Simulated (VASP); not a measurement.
Wanted: the native input for a VASP 6.6.1 run.

* Task: relaxation of cell and atoms
* Functional: PBE
* Potentials or basis: VASP PAW PBE potentials, release 64 (Cu, O)
* Cutoff: 600 eV
* k mesh: 6 × 6 × 6
* Occupations: gaussian, width 0.1 eV
* Spin: collinear spin, typed start
* Starting moments: [1.0, 1.0, 0.0] μB
* Dipole correction: no
* Further INCAR settings: ALGO = Normal; EDIFF = 1e-07; IBRION = 2; EDIFFG = -0.04; NSW = 90; ISIF = 3

The structure of Cu2O lies in POSCAR:

```
Cu2O
1.0
    0.0000000000      2.5114057800      2.5114057800
    2.5114057800      0.0000000000      2.5114057800
    2.5114057800      2.5114057800      0.0000000000
Cu O
2 1
Direct
    0.2500000000      0.2500000000      0.2500000000
    0.7500000000      0.7500000000      0.7500000000
    0.0000000000      0.0000000000      0.0000000000
```

The cell was built by a generator and needn't be a form met in nature.

The cell isn't the ideal one: species swapped into the TiF2 type (Fm-3m, No. 225).

One way to write it, as run:

INCAR

```
SYSTEM = Cu2O
ALGO = Normal
EDIFF = 1E-7
EDIFFG = -0.04
ENCUT = 600
GGA = PE
IBRION = 2
ISIF = 3
ISMEAR = 0
ISPIN = 2
LASPH = .True.
LCHARG = .False.
LMAXMIX = 4
LORBIT = 11
LREAL = .False.
LWAVE = .False.
MAGMOM = 1 1 0
NELM = 150
NSW = 90
PREC = Accurate
SIGMA = 0.1
```

KPOINTS

```
k-points
0
Gamma
  6 6 6
  0 0 0
```

Potentials or basis: VASP PAW PBE potentials, release 64 (Cu, O).

Command:

```console
$ cat potpaw_PBE.64/Cu/POTCAR potpaw_PBE.64/O/POTCAR > POTCAR
$ mpirun -np 1 vasp_std > vasp.out
```

It gave:

The relaxed volume is 11.53 Å³/atom and the relaxed cell is a = 3.657 Å, b = 3.657 Å, c = 3.657 Å, α = 60.00°, β = 60.00°, γ = 60.00°. The space group after relaxing (to 0.05 Å) is Fm-3m (No. 225) and the energy gained by relaxing is 35.6 meV/atom. The ionic steps are 3. The pressure after relaxing is 0.1 GPa. The band gap on the k mesh is none (metal or under the smearing width). The net moment is 0.00 μB per cell and the valence electrons inside the program's atomic spheres are Cu 9.88; O 4.86.

Caveat: the k mesh is coarse (spacing up to 0.36 Å⁻¹), so the values aren't converged; semilocal functionals often make such compounds metallic where correlation or magnetic order opens a gap, which also shifts bond lengths.

Wall time 68 s on 1 thread of Intel(R) Xeon(R) Platinum 8488C (Sapphire Rapids), on a shared host, peak memory 0.18 GiB.
